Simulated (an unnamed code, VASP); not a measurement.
# GaN: VASP beside the unnamed code

```
Ga N
1.0
     3.18130    0.00000    0.00000
    -1.59065    2.75509    0.00000
     0.00000    0.00000   28.00000
Ga N
1 1
Direct
  0.33333 0.66667 0.50000
  0.66667 0.33333 0.50000
```

The cell was built by a generator and needn't be a form met in nature.

Alike in both runs: functional r2SCAN; k mesh 9 × 9 × 1; occupations gaussian, width 0.02 eV; no spin polarisation.

The unnamed code relaxed the structure, and its values are those at the end. VASP's run is a single point on that final structure, the one shown.

|  | VASP | unnamed code |
| --- | --- | --- |
| version | VASP 6.6.1 | unnamed code |
| potentials or method | VASP PAW PBE potentials, release 64 (Ga_d, N) | scalar-relativistic, plane waves, PAW |
| plane-wave cutoff (eV) | 520 | 500 |
| valence electrons in the cell | 18 | 18 |

```csv
,VASP,unnamed code,unnamed code less VASP
gap on the k mesh at the Fermi level (eV),2.75,2.75,+0.005
least direct gap on the mesh (eV),2.91,2.93,+0.016
```

The functional is the same, so the differences come from potentials, cutoffs and numerics. The unnamed code warned: «structure_snapped_to_symmetry».

Caveats: the PAW data sets were made with another functional, which shifts forces and pressure a little (VASP). r2SCAN opens gaps a little over a GGA but as a rule still falls short of measured ones.

Cost of the runs:

|  | VASP | unnamed code |
| --- | --- | --- |
| wall time | not given | 29 s |
| run on | 1 core | 1 thread |
| processor | AMD EPYC 9R45 (Zen 5) | Arm Neoverse V1 |
| launch command | `mpirun -np 1 vasp_std > vasp.out` | `dft run input.yaml --threads 1 --pin off --max-ram 3072MiB --backend cpu --events-out ev --progress --plain --runs-dir out` |

Each time is that of a single run on a shared host, so it is rough. The unnamed code's time covers its whole relaxation, of 2 steps. The unnamed code was a development build.
